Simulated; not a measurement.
Method: DFT PBE, scalar-relativistic, plane waves, PAW. All cells share a 420 eV cutoff and Γ-centred k meshes spaced at most about 0.3 Å⁻¹ (about 0.25 or finer for metals, 2π included). No spin polarisation.

All energies are static (0 K, no zero-point motion).

Compare these two cells of Os4C, each relaxed at this level.

1.

```
Os C
1.0
     4.02778    0.00000    0.00000
     0.00000    4.02778    0.00000
     0.00000    0.00000    4.02778
Os C
4 1
Direct
  0.50000 0.00000 0.00000
  0.00000 0.50000 0.00000
  0.00000 0.00000 0.50000
  0.50000 0.50000 0.50000
  0.00000 0.00000 0.00000
```

2.

```
Os C
1.0
     0.00000    4.08444    4.08444
     4.08444    0.00000    4.08444
     4.08444    4.08444    0.00000
Os C
8 2
Direct
  0.38792 0.38792 0.38792
  0.38792 0.38792 0.83624
  0.38792 0.83624 0.38792
  0.86208 0.86208 0.41376
  0.86208 0.86208 0.86208
  0.83624 0.38792 0.38792
  0.86208 0.41376 0.86208
  0.41376 0.86208 0.86208
  0.00000 0.00000 0.00000
  0.25000 0.25000 0.25000
```

Question: Which would you expect to be lower, and how large is the difference?

Answer: Cell 1 is lower, by 7 meV/atom. Cell 1 has space group Pm-3m (No. 221), 13.1 Å³/atom and no gap on its mesh; cell 2 has space group Fd-3m (No. 227), 13.6 Å³/atom and no gap. Counting Os atoms around C (those within 1.25 times the shortest such distance or 1.15 times the sum of covalent radii), cell 1 has C 6 and cell 2 has C 4. The denser one is the lower, and pressure would at first widen the difference. Even the lower one lies +0.68 eV/atom against the reference forms of the elements (uncorrected), so neither is stable at this level. Both come from invented guesses. Shaken at random and relaxed again, cell 1 falls into a cell with space group P4mm (No. 99), 53 meV/atom lower and the lowest form computed, so it is a saddle point or a shallow minimum.

For metals, differences of a few meV/atom aren't resolved. Spin–orbit coupling, which can matter for Os, is left out. Cells without such a test can be saddle points. Some types were kept out of the candidates beforehand, so the set may lack a known form.
